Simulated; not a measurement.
All numbers below come from DFT PBE, scalar-relativistic, plane waves, PAW. All cells share a 420 eV cutoff and Γ-centred k meshes spaced about 0.3 Å⁻¹ or finer (0.25 for metals, 2π included). No spin polarisation in the final relaxations.

All energies are static (0 K, no zero-point motion). All come from trial cells, and lower structures may exist.

**Question.** These unrelaxed guesses for Zn₃S₅ are each relaxed within their symmetry. Order them by the energy at which they end, lowest first.
A.

```xyz
8
Lattice="2.7000 -2.7000 0.0000 2.7000 2.7000 0.0000 0.0000 0.0000 11.1000" Properties=species:S:1:pos:R:3 pbc="T T T"
Zn    2.7000    0.0000    8.4027
Zn    2.7000    0.0000    2.6973
Zn    0.0000    0.0000    0.0000
S     1.3500   -1.3500    7.0485
S     2.7000   -1.6200    5.5500
S     1.3500    1.3500    4.0515
S     1.3500    1.3500    9.7458
S     1.3500   -1.3500    1.3542
```

B.

```xyz
8
Lattice="3.9000 0.0000 0.0000 -1.9500 3.3775 0.0000 0.0000 0.0000 11.7000" Properties=species:S:1:pos:R:3 pbc="T T T"
Zn    1.9500    1.1258   10.4481
Zn    0.0000    2.2517    1.2519
Zn    0.0000    0.0000    5.8500
S     0.0000    0.0000    0.0000
S     1.9500    1.1258    2.5038
S     1.9500    1.1258    4.5981
S     0.0000    2.2517    9.1962
S     0.0000    2.2517    7.1019
```

C.

```xyz
8
Lattice="3.8500 0.0000 0.0000 -1.9250 3.3342 0.0000 0.0000 0.0000 13.6500" Properties=species:S:1:pos:R:3 pbc="T T T"
Zn    0.0000    0.0000    0.0000
Zn    0.0000    2.2228    3.1532
Zn    1.9250    1.1114    8.3948
S     0.0000    0.0000    2.3478
S     1.9250    1.1114   10.7562
S     1.9250    1.1114   12.8446
S     0.0000    2.2228    5.5010
S     0.0000    2.2228    7.6031
```

**Answer.** B (ends in P-3m1, 0 meV/atom), A (ends in C2, 12 meV/atom), C (ends in P3m1, 197 meV/atom).

For metals, differences of a few meV/atom aren't resolved. The P-3m1 cell has imaginary phonons, to 130i cm⁻¹, and moving its atoms led to a cell 37 meV/atom lower. Without a clear test, and held by symmetry: C2 and P3m1.

Some candidate types were left out of the draw beforehand, so a known form may be missing.

Run times: 6 of the runs behind this (PBE cell relaxation; inputs of 8 atoms) needed 54 s to 9.3 min of wall time each (median 2.6 min), on one thread of Intel Xeon at 2.5 GHz (Skylake/Cascade Lake). Launch command: `dft run input.yaml --threads 1 --pin off --max-ram 2560MiB --backend cpu --events-out ev --progress --plain --runs-dir out`. The hosts were shared, and the program was a development build.
